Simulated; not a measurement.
Here is an unrelaxed guess for Al2InSb3.

```yaml
crystal:
  lattice:
    - [5.57037, 0.00000, 0.00000]
    - [0.00000, 8.68276, 0.00000]
    - [0.00000, 0.00000, 3.04001]
  atoms:
    - { symbol: Al, position: [0.00000, 0.66667, 0.00000] }
    - { symbol: Al, position: [0.00000, 0.33333, 0.00000] }
    - { symbol: In, position: [0.00000, 0.00000, 0.00000] }
    - { symbol: Sb, position: [0.50000, 0.00000, 0.25000] }
    - { symbol: Sb, position: [0.50000, 0.66667, 0.25000] }
    - { symbol: Sb, position: [0.50000, 0.33333, 0.25000] }
```

Computed with DFT PBE, scalar-relativistic, plane waves, PAW. Cutoff 420 eV; k points 4×2×6 on the computed 6-atom cell (Γ-centred); Gaussian smearing, width 0.10 eV; no spin polarisation.

Formation energies are uncorrected and refer to the elements' standard structures at the same level.

Question: Estimate its pressure, forces and energy as it stands.

Answer: The pressure is 5.4 GPa (the mean over three directions, positive in compression), the largest force is 0.35 eV/Å, and the energy is +0.23 eV/atom against the elements. The shortest distance is 2.89 Å.

Question: Is it a good guess?

Answer: A good one: relaxing gains under 0.1 eV/atom (the start's value is from the coarse mesh, so the gain is rough) in 14 ionic steps and ends at +0.18 eV/atom on the finer mesh. The symmetry stays Pmm2 (No. 25). The volume per atom grows by 7.6 %, from 24.5 to 26.4 Å³. The shortest distance goes from 2.89 Å (Al–Sb and In–Sb) to 2.94 Å (Al–Sb). Conventional cell: a = 5.854 Å, b = 8.924 Å, c = 3.029 Å. Al has 2 Sb at 2.94 Å, 3 Al at 2.95–3.03 Å and 2 In at 3.34–3.36 Å; around In lie 2 In at 3.03 Å, 2 Sb at 3.06 Å, 4 Al at 3.34–3.36 Å and 2 Sb at 3.62 Å; around Sb on a site of symmetry mm2 lie 4 Sb at 2.99–3.03 Å, 2 In at 3.06 Å and 2 In at 3.62 Å; 1 more site not described.

The last run used a 6×4×12 mesh (in the run's order of axes) for its 6-atom cell and Gaussian smearing of 0.10 eV. Spin–orbit coupling, which can matter for Sb, is left out. The relaxation can't lower the symmetry of the start, and the grade says only how near the guess is to its own end. A structure relaxed within its symmetry needn't be a true minimum. Another cell of Al2InSb3 relaxed alike, in I-4m2, lies 0.33 eV/atom lower, so this cell isn't the stable form at this level.

Wall-clock times with 6 atoms in the input, where recorded: PBE single point, 21 s; PBE cell relaxation (3 runs), 2.9 to 13 min each. They ran on one thread of Intel Xeon at 2.5 GHz (Skylake/Cascade Lake). Launch command: `dft run input.yaml --threads 1 --pin off --max-ram 2560MiB --backend cpu --events-out ev --progress --plain --runs-dir out`. Each time covers all that its run computed. The hosts were shared, and the program was a development build.
